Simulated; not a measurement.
# As: from pressures at one cell to lattice constants

```
As
1.0
     2.72930    0.00000    0.00000
     0.00000    2.72930    0.00000
     0.00000    0.00000    2.72930
As
1
Direct
  0.00000 0.00000 0.00000
```

The cell was built from the sc type and relaxed in the same program, and has space group Pm-3m; it needn't be a known or the stable phase.

All-electron LAPW, scalar-relativistic.

Numerical set-up: a Γ-centred 13×13×13 k mesh, Fermi–Dirac smearing of 0.03 eV, basis error target 0.5 meV/atom, no spin polarisation.

With PBE, a Birch–Murnaghan fit over five volumes gives V0 = 20.34 Å³/atom, B0 = 80.9 GPa and B0′ = 4.83. At the listed cell (20.33 Å³/atom) the functionals give these pressures:

```json
{"functional": "PBE", "P (GPa)": "0.03"}
{"functional": "LDA", "P (GPa)": "-5.11"}
{"functional": "PBEsol", "P (GPa)": "-3.57"}
{"functional": "r²SCAN", "P (GPa)": "-2.08"}
```

Task: Taking the stiffness at this cell, B = B0 + B0′P = 81.1 GPa, to hold for all functionals, estimate each one's zero-pressure volume for this shape.

Result: Murnaghan's form from the cell, V0 = V (1 − B0′P/B)^(−1/B0′), gives LDA 19.24, PBEsol 19.53, r²SCAN 19.84 Å³/atom, against 20.34 for PBE; in length, LDA -1.8 %, PBEsol -1.3 %, r²SCAN -0.8 % from PBE. Each functional's own stiffness differs, by 20 to 30 % at times, and the shifts of volume are uncertain by as much.

Task: A second r²SCAN run at V/V(cell) = 1.04 gives -4.96 GPa. Use both r²SCAN points to improve its estimate.

Result: The mean modulus over that step is −ΔP/Δln V = 74 GPa. A Murnaghan curve with the same B0′ through both points has B0 = 91 GPa and V0 = 19.84 Å³/atom, which confirms the first estimate of 19.84.

Run times: 9 timed runs behind this took 4.9 to 11 s of wall time each (median 6.2 s), on one thread of Arm Neoverse V1 (where recorded). Launch command: `dft run input.yaml --threads 1 --pin off --max-ram 2048MiB --backend cpu --events-out ev --progress --plain --runs-dir out`. Some hosts were shared, so the times are rough. The program was a development build.
